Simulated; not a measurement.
# How an unstable LiGe structure lowers its energy

Level of theory: DFT PBE, scalar-relativistic, plane waves, PAW. All cells share a 420 eV cutoff and Γ-centred k meshes spaced at most 0.3 Å⁻¹ (0.19 for metals, 2π included).

The start was the rock salt type (Fm-3m, No. 225), relaxed within its symmetry. A cell of 8 atoms (4 times the primitive one) was then disturbed at random, relaxed without symmetry and relaxed once more on a fine mesh. The k mesh leaves about 4 meV/atom of noise in metals.

Before:

Space group Fm-3m (No. 225). a = 5.251 Å, b = 5.251 Å, c = 5.251 Å, α = 90.00°, β = 90.00°, γ = 90.00°
| atom | site | symmetry | x | y | z |
| --- | --- | --- | --- | --- | --- |
| Li | 4a | m-3m | 0.0000 | 0.0000 | 0.0000 |
| Ge | 4b | m-3m | 0.5000 | 0.0000 | 0.0000 |

After:

```
Li Ge
1.0
     1.71470   -5.04450    0.00000
     1.71470    5.04450    0.00000
     0.00000    0.00000    4.00914
Li Ge
2 2
Direct
  0.84540 0.15460 0.75000
  0.15460 0.84540 0.25000
  0.42067 0.57933 0.25000
  0.57933 0.42067 0.75000
```

Problem. Is this a distortion of the same structure or a reconstruction, and what lowers the energy?

Solution. A reconstruction, from Fm-3m (No. 225) to Cmcm (No. 63). Each Ge has on average 7 Li contacts in place of 6, longer on average (2.63 → 2.79 Å); Ge–Ge bonds form, at 2.57 Å. The result is the CrB (Li on Cr sites) structure.

Problem. What does it gain?

Solution. 447 meV/atom, with the volume going from 18.09 to 17.34 Å³/atom. Against the elements the energy goes from 0.20 to -0.25 eV/atom.

Cost: 4 runs of about 13 core-minutes in all, on Intel Xeon 6975P-C (Granite Rapids) (shared hosts).